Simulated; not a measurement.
Method: DFT PBE, scalar-relativistic, plane waves, PAW, and for the lanthanide a 4f-in-core norm-conserving potential. Several structures of Pr₂TeO₂ from a search were relaxed, and the powder pattern of one of them was computed from 10° to 70° in 2θ (λ = 1.5406 Å).

Cu Kα1 powder pattern (kinematic, no thermal factors).
```json
{"2θ (°)": "13.50", "relative intensity": "1"}
{"2θ (°)": "29.84", "relative intensity": "100"}
{"2θ (°)": "30.78", "relative intensity": "39"}
{"2θ (°)": "41.28", "relative intensity": "8"}
{"2θ (°)": "41.52", "relative intensity": "2"}
{"2θ (°)": "44.09", "relative intensity": "20"}
{"2θ (°)": "52.37", "relative intensity": "23"}
{"2θ (°)": "54.15", "relative intensity": "37"}
{"2θ (°)": "61.98", "relative intensity": "10"}
{"2θ (°)": "64.12", "relative intensity": "6"}
{"2θ (°)": "68.26", "relative intensity": "8"}
```

Problem. Which structure gives it?
A.

```
Pr Te O
1.0
     3.36541   -5.69794    0.00000
     3.36541    5.69794    0.00000
     0.00000    0.00000    3.47041
Pr Te O
2 1 2
Direct
  0.50000 0.00000 0.50000
  0.00000 0.50000 0.50000
  0.00000 0.00000 0.50000
  0.28236 0.71764 0.00000
  0.71764 0.28236 0.00000
```

B.

```
Pr Te O
1.0
     3.98380    0.00000    0.00000
    -1.99190    3.45008    0.00000
     0.00000    0.00000   15.74447
Pr Te O
4 2 4
Direct
  0.33333 0.66667 0.18573
  0.66667 0.33333 0.68573
  0.33333 0.66667 0.88409
  0.66667 0.33333 0.38409
  0.00000 0.00000 0.53340
  0.00000 0.00000 0.03340
  0.33333 0.66667 0.34750
  0.66667 0.33333 0.84750
  0.00000 0.00000 0.23361
  0.00000 0.00000 0.73361
```

C.

```
Pr Te O
1.0
    -2.05239    2.05239    6.55571
     2.05239   -2.05239    6.55571
     2.05239    2.05239   -6.55571
Pr Te O
2 1 2
Direct
  0.65959 0.65959 0.00000
  0.34041 0.34041 0.00000
  0.00000 0.00000 0.00000
  0.75000 0.25000 0.50000
  0.25000 0.75000 0.50000
```

Solution. C. Its strongest line, at 2θ = 29.84°, has d = λ/(2 sin θ) = 2.992 Å and is the (1 0 3) reflection of the conventional I4/mmm cell with a = 4.105 Å, c = 13.111 Å. The others have their strongest lines at 31.0° (P6_3mc); 40.5° (Cmmm). In energy it is the lowest of those shown.

These are computed cells and needn't be stable.

The lanthanide is trivalent by construction, without f bands, f moments or other valences.

Time and hardware: 3 of the runs behind this (PBE cell relaxation; inputs of 5 to 10 atoms) needed 3 to 4.8 min of wall time each, on one thread of Intel Xeon Platinum 8375C (Ice Lake). Launch command: `dft run input.yaml --threads 1 --pin off --max-ram 2816MiB --backend cpu --events-out ev --progress --plain --runs-dir out`. The hosts were shared, and the program was a development build.
